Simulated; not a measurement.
Computed with DFT PBE, scalar-relativistic, plane waves, PAW. All cells share a 420 eV cutoff and Γ-centred k meshes spaced at most about 0.3 Å⁻¹ (about 0.25 or finer for metals, 2π included). No spin polarisation.

Temperature and zero-point effects are left out.

Two forms of GaTe3S were relaxed alike.

A.

```
CELL_PARAMETERS angstrom
4.97461 0.00000 0.00000
0.00000 4.97461 0.00000
0.00000 0.00000 7.47407
ATOMIC_POSITIONS crystal
Ga 0.00000 0.00000 0.32942
Te 0.50000 0.00000 0.10264
Te 0.00000 0.50000 0.10264
Te 0.50000 0.50000 0.84848
S 0.50000 0.50000 0.30643
```

B.

```
CELL_PARAMETERS angstrom
5.33711 0.00000 0.00000
0.00000 5.33711 0.00000
0.00000 0.00000 6.01164
ATOMIC_POSITIONS crystal
Ga 0.00000 0.00000 0.95357
Te 0.50000 0.00000 0.75538
Te 0.00000 0.50000 0.75538
Te 0.00000 0.00000 0.38939
S 0.50000 0.50000 0.83627
```

Question: Which form is favoured at zero pressure, and by what margin per atom?

Answer: B is lower, by 150 meV/atom. A has space group P4mm (No. 99), 37.0 Å³/atom and no gap on its mesh; B has space group P4mm (No. 99), 34.2 Å³/atom and no gap. Counting Ga or Te atoms around S (for each partner element, those within 1.25 times its shortest distance or 1.15 times the sum of covalent radii, where it is the nearest in units of that sum or under 1.3; a plus sign parts groups by distance over the sum of covalent radii; the shortest distance is added where it exceeds 1.18 times the sum of covalent radii), A has S 4+1 from 2.9 Å and B has S 4. Even the lower one lies +0.14 eV/atom against the reference forms of the elements (uncorrected), so neither is stable at this level. In A, Ga is surrounded by 4 Te at 3.01 Å and 4 S at 3.52 Å; Te on a site of symmetry 2mm has 2 S at 2.92 Å, 2 Ga at 3.01 Å, 2 Te at 3.13 Å and 4 Te at 3.52 Å; S has 4 Te at 2.92 Å, 1 Te at 3.42 Å, 4 Ga at 3.52 Å and 1 Te at 4.05 Å; 1 more site not described. In B, Ga has 1 Te at 2.62 Å and 4 Te at 2.92 Å; around Te on a site of symmetry 2mm lie 2 S at 2.71 Å and 2 Ga at 2.92 Å; around S lie 4 Te at 2.71 Å; 1 more site not described. Both come from invented guesses.

No dispersion correction is applied, so the spacing and binding between layers, chains or molecules are poorly described (P4mm at 37.0 Å³/atom), and this can change margins and order among such cells. These runs have no spin–orbit coupling, which can matter for Te. In P4mm at 37.0 Å³/atom, P4mm at 34.2 Å³/atom an odd number of electrons in the primitive cell allows no gap without spin; a larger cell or a magnetic state could open one. Cells relaxed within their symmetry can be saddle points.
